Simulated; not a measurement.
Is this In₂GaAs₃ stable against decomposition?

Level of theory: DFT PBE, scalar-relativistic, plane waves, PAW. All cells share a 420 eV cutoff and Γ-centred k meshes spaced at most about 0.3 Å⁻¹ (about 0.25 or finer for metals, 2π included). No spin polarisation.

Energies over the elements count from the elements' standard structures at the same level, with no fitted energy shifts.

Temperature and zero-point effects are left out. The k mesh leaves some 4 meV/atom of noise in the energy of each metallic cell. The reference form of As is held partly by dispersion forces, which this level lacks.

The competitors are the elements and 9 reference phases of this chemical system (from databases or known types, among them Ga3As, GaAs, In2GaAs3, In3As, In3Ga, InAs, InGa, InGa3), relaxed at the same level; other known phases may be missing.

The candidate was reached from: In and Ga ordered on zinc blende sites.

```yaml
crystal:
  lattice:
    - [4.27281, 0.00000, 0.00000]
    - [-2.13641, 3.70036, 0.00000]
    - [0.00000, 0.00000, 10.49223]
  atoms:
    - { symbol: In, position: [0.33333, 0.66667, 0.00533] }
    - { symbol: In, position: [0.66667, 0.33333, 0.66029] }
    - { symbol: Ga, position: [0.00000, 0.00000, 0.33273] }
    - { symbol: As, position: [0.33333, 0.66667, 0.75117] }
    - { symbol: As, position: [0.66667, 0.33333, 0.40486] }
    - { symbol: As, position: [0.00000, 0.00000, 0.09563] }
```

Question: Is it stable, and against what?

Answer: Not stable. Its formation energy is -0.255 eV/atom. The lowest competing mixture at this composition is this:

```
phase      space group             source  share of atoms  ΔE_f (eV/atom)
 GaAs  F-43m (No. 216)                COD          0.3333          -0.352
 InAs  F-43m (No. 216)  Materials Project          0.6667          -0.244
```

The mixture lies at -0.280 eV/atom, and the candidate lies 25 meV/atom above it. The candidate matches no cell in the subsets of the Crystallography Open Database and the Materials Project at hand. Such a margin is small enough for a metastable phase. Checks: phonons real on a 2×2×1 q mesh, imaginary between its points (to 7i cm⁻¹, which can come from the interpolation).
